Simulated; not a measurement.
# Structure search for Zr5Cl

Level of theory: DFT PBE, scalar-relativistic, plane waves, PAW. Settings: cutoff 420 eV, Γ-centred meshes spaced at most about 0.3 Å⁻¹, and about 0.25 Å⁻¹ or finer for metals (2π included), Gaussian smearing. No spin polarisation.

Energies over the elements count from the elements' standard structures at the same level (Cl₂ as a molecule), with no fitted energy shifts.

These are static total energies at zero pressure. The comparison covers the computed candidates alone. A magnetic state wasn't ruled out in cells without spin, among them P-6m2, P-3m1, P4/mmm.

Invented guesses were relaxed alike, and ends that match in structure were merged. ΔE counts from the first row. Coordination counts Zr atoms around Cl (those within 1.25 times the shortest such distance or 1.15 times the sum of covalent radii). The ends were matched against large subsets of the Crystallography Open Database and the Materials Project, so a missing match doesn't prove that a structure is unreported.

```csv
#,reached from,type and space group,atoms,Å³/atom,coordination,ΔE (meV/atom),gap on mesh (eV),in databases
1,a cell proposed by chemical analogy,P-6m2 (No. 187),6,21.9,Cl 6,0,0.00,no match
2,a cell proposed by chemical analogy,P-3m1 (No. 164),6,22.2,Cl 6,62,0.00,no match
3,a cell proposed by chemical analogy,P4/mmm (No. 123),6,22.4,Cl 8,118,0.00,no match
```

The lowest: Space group P-6m2 (No. 187), hexagonal, a = 3.252 Å, c = 14.348 Å. Zr on a site of symmetry 3m is surrounded by 3 Cl at 2.78 Å and 9 Zr at 3.17–3.25 Å; Zr on a second site of symmetry 3m has 12 Zr at 3.17–3.25 Å; Zr on a site of symmetry -6m2 has 12 Zr at 3.19–3.25 Å; Cl has 6 Zr at 2.78 Å and 6 Cl at 3.25 Å. Its energy over the elements is −0.29 eV/atom. It lies below the elements, which doesn't yet make it stable against other compounds or structures. An observed structure of this formula, if there is one, may be missing.

```cif
data_structure
_symmetry_space_group_name_H-M 'P-6m2'
_symmetry_Int_Tables_number 187
_cell_length_a 3.2524
_cell_length_b 3.2524
_cell_length_c 14.3485
_cell_angle_alpha 90.000
_cell_angle_beta 90.000
_cell_angle_gamma 120.000
_cell_volume 131.45
loop_
_atom_site_label
_atom_site_type_symbol
_atom_site_symmetry_multiplicity
_atom_site_Wyckoff_symbol
_atom_site_fract_x
_atom_site_fract_y
_atom_site_fract_z
_atom_site_occupancy
Zr1 Zr 2 h 0.33333 0.66667 0.14242 1
Zr2 Zr 2 g 0.00000 0.00000 0.32056 1
Zr3 Zr 1 d 0.33333 0.66667 0.50000 1
Cl1 Cl 1 a 0.00000 0.00000 0.00000 1
```

The second: Space group P-3m1 (No. 164), trigonal, a = 3.244 Å, c = 14.616 Å. Zr on a site of symmetry 3m is surrounded by 3 Cl at 2.88 Å and 9 Zr at 3.15–3.24 Å; Zr on a second site of symmetry 3m has 12 Zr at 3.15–3.24 Å; Zr on a site of symmetry -3m has 12 Zr at 3.19–3.24 Å; around Cl lie 6 Zr at 2.88 Å and 6 Cl at 3.24 Å. Counting Zr atoms around Cl, the first and the second both have Cl 6. Cells relaxed within their symmetry can be saddle points.

```cif
data_structure
_symmetry_space_group_name_H-M 'P-3m1'
_symmetry_Int_Tables_number 164
_cell_length_a 3.2439
_cell_length_b 3.2439
_cell_length_c 14.6156
_cell_angle_alpha 90.000
_cell_angle_beta 90.000
_cell_angle_gamma 120.000
_cell_volume 133.19
loop_
_atom_site_label
_atom_site_type_symbol
_atom_site_symmetry_multiplicity
_atom_site_Wyckoff_symbol
_atom_site_fract_x
_atom_site_fract_y
_atom_site_fract_z
_atom_site_occupancy
Zr1 Zr 2 d 0.33333 0.66667 0.14957 1
Zr2 Zr 2 d 0.66667 0.33333 0.32295 1
Zr3 Zr 1 b 0.00000 0.00000 0.50000 1
Cl1 Cl 1 a 0.00000 0.00000 0.00000 1
```

Some structure types and database cells were kept out of the candidates from the start, so a known form may be missing.
